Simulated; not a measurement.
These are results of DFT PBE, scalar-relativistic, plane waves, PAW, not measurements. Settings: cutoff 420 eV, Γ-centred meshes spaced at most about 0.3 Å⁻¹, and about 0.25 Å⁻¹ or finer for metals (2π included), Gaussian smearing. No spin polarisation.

All energies are static (0 K, no zero-point motion).

Two forms of Lu3HgH4 were relaxed alike.

1.

Space group P-43m (No. 215). a = 4.975 Å, b = 4.975 Å, c = 4.975 Å, α = 90.00°, β = 90.00°, γ = 90.00°
```csv
atom,site,symmetry,x,y,z
Lu,3c,-42.m,0.5000,0.5000,0.0000
Hg,1a,-43m,0.0000,0.0000,0.0000
H,4e,.3m,0.3256,0.3256,0.3256
```

2.

Space group R3m:H (No. 160). a = 6.960 Å, b = 6.960 Å, c = 8.995 Å, α = 90.00°, β = 90.00°, γ = 120.00°
```tsv
atom	site	symmetry	x	y	z
Lu	9b	.m	0.1721	0.8279	0.1909
Hg	3a	3m	0.3333	0.6667	0.6058
H	9b	.m	0.4656	0.5344	0.0796
H	3a	3m	0.3333	0.6667	0.2789
```

Problem. Which form is favoured at zero pressure, and by what margin per atom?

Solution. Cell 2 is lower, by 42 meV/atom. Cell 1 has space group P-43m (No. 215), 15.4 Å³/atom and no gap on its mesh; cell 2 has space group R3m (No. 160), 15.7 Å³/atom and no gap. Counting H atoms around Hg and Lu (those within 1.25 times the shortest such distance or 1.15 times the sum of covalent radii; the shortest distance is added where it is long for a bond), cell 1 has Lu 4, Hg 4 from 2.8 Å and cell 2 has Lu 4, Hg 4 from 2.9 Å. Both come from invented guesses. The lowest form computed isn't among them: it has space group P4/mmm (No. 123), 13.9 Å³/atom and lies 253 meV/atom below the best shown.

Spin–orbit coupling, which can matter for Hg, is left out. With hydrogen, zero-point motion can shift such differences by 10 meV/atom or more. Cells relaxed within their symmetry can be saddle points. Some structure types and database cells were kept out of the candidates from the start, so a known form may be missing.
